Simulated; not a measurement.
The elements of this relaxed trial crystal are hidden behind letters.

```
lattice vectors (Å)
   3.6649    0.0000    0.0000
  -1.8325    3.1739    0.0000
   0.0000    0.0000   10.5862
fractional positions
X 0.0000 0.0000 0.5000
X 0.6667 0.3333 0.9354
X 0.3333 0.6667 0.0646
Z 0.6667 0.3333 0.3501
Z 0.3333 0.6667 0.6499
```

Theory: DFT PBE, scalar-relativistic, plane waves, PAW. Cutoff 420 eV, Γ-centred 12×12×4 mesh (5-atom cell), Gaussian smearing of 0.10 eV, no spin polarisation.

- Space group: P-3m1 (No. 164)
- Conventional cell: a = 3.665 Å, c = 10.586 Å
- Volume per atom: 24.63 Å³
- Density: 5.16 g/cm³
- Energy over the elements: −0.01 eV/atom
- Gap on the 12×12×4 mesh of the 5-atom cell: 0 eV (a metal)

Energies are uncorrected and count from the elements' standard states at the same level.

**Question.** X is a p-block element of period 4 and Z is a p-block element of period 4. Which elements are they?

**Answer.** X = As, Z = Se, so the formula is As3Se2. Density times volume gives a mean mass of 5.16 × 24.63/1.6605 = 76.5 u per atom, and this set has 76.5 u. As on a site of symmetry -3m is surrounded by 6 Se at 2.64 Å; As on a site of symmetry 3m is surrounded by 3 As at 2.52 Å; Se is surrounded by 3 As at 2.64 Å. Other sets within the hints have nearly the same mass, so mass alone doesn't settle it; this one was computed.

Weakly bound directions are ill-defined at this level, which has no dispersion term. An odd number of electrons in the primitive cell allows no gap without spin; a larger cell or a magnetic state could open one. The cell is a metal run without spin; a magnetic state may lie lower. A structure relaxed within its symmetry needn't be a true minimum. Another cell of the same search, in C2/m, lies 41 meV/atom lower, so this cell isn't the stable form at this level.

Timing: 3 of the runs behind this (PBE cell relaxation; inputs of 5 to 10 atoms) needed 85 s to 6.9 min of wall time each, on 1 to 4 threads of AMD EPYC (Zen 3). Launch command of the longest: `dft run input.yaml --threads 1 --pin off --max-ram 2560MiB --backend cpu --events-out ev --progress --plain --runs-dir out`. The hosts were shared, so the times are rough. The program was a development build.
